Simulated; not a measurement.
Level of theory: DFT PBE, scalar-relativistic, plane waves, PAW. All cells share a 420 eV cutoff and Γ-centred k meshes spaced at most about 0.3 Å⁻¹ (about 0.25 or finer for metals, 2π included). No spin polarisation.

Temperature and zero-point effects are left out.

Task: Order these relaxed structures of Li4ZrO3 by energy, lowest first, with the energy over the lowest of them.
A.

```xyz
16
Lattice="3.1713 0.0000 0.0000 -1.5857 2.7464 0.0000 0.0000 0.0000 16.8199" Properties=species:S:1:pos:R:3 pbc="T T T"
Li    1.5857    0.9155    9.0819
Li    0.0000    1.8310    7.7380
Li    0.0000    0.0000    6.3323
Li    0.0000    0.0000   10.4875
Li    1.5857    0.9155   16.1479
Li    0.0000    1.8310    0.6720
Li    0.0000    0.0000    2.0776
Li    0.0000    0.0000   14.7423
Zr    0.0000    1.8310   12.6149
Zr    1.5857    0.9155    4.2050
O     1.5857    0.9155   11.1131
O     0.0000    1.8310    5.7068
O     0.0000    0.0000    8.4099
O     1.5857    0.9155   14.1167
O     0.0000    1.8310    2.7032
O     0.0000    0.0000    0.0000
```

B.

```xyz
8
Lattice="1.5428 0.8907 9.1177 -1.5428 0.8907 9.1177 0.0000 -1.7815 9.1177" Properties=species:S:1:pos:R:3 pbc="T T T"
Li    0.0000    0.0000   11.3355
Li    0.0000    0.0000    3.8967
Li    0.0000    0.0000   16.0178
Li    0.0000    0.0000   23.4565
Zr    0.0000    0.0000    0.0000
O     0.0000    0.0000    7.5318
O     0.0000    0.0000   13.6766
O     0.0000    0.0000   19.8214
```

Result: A (0 meV/atom), B (105 meV/atom). Forms: A P6_3/mmc; B R-3m. Counting O atoms around Li and Zr (those within 1.25 times the shortest such distance or 1.15 times the sum of covalent radii; a plus sign parts nearer from farther groups; a slash parts the counts of unlike sites): A has Li 4, Zr 6; B has Li 3/3+1, Zr 6. Both come from invented guesses.

Cells relaxed within their symmetry can be saddle points. Some candidate types were left out of the draw beforehand, so a known form may be missing.
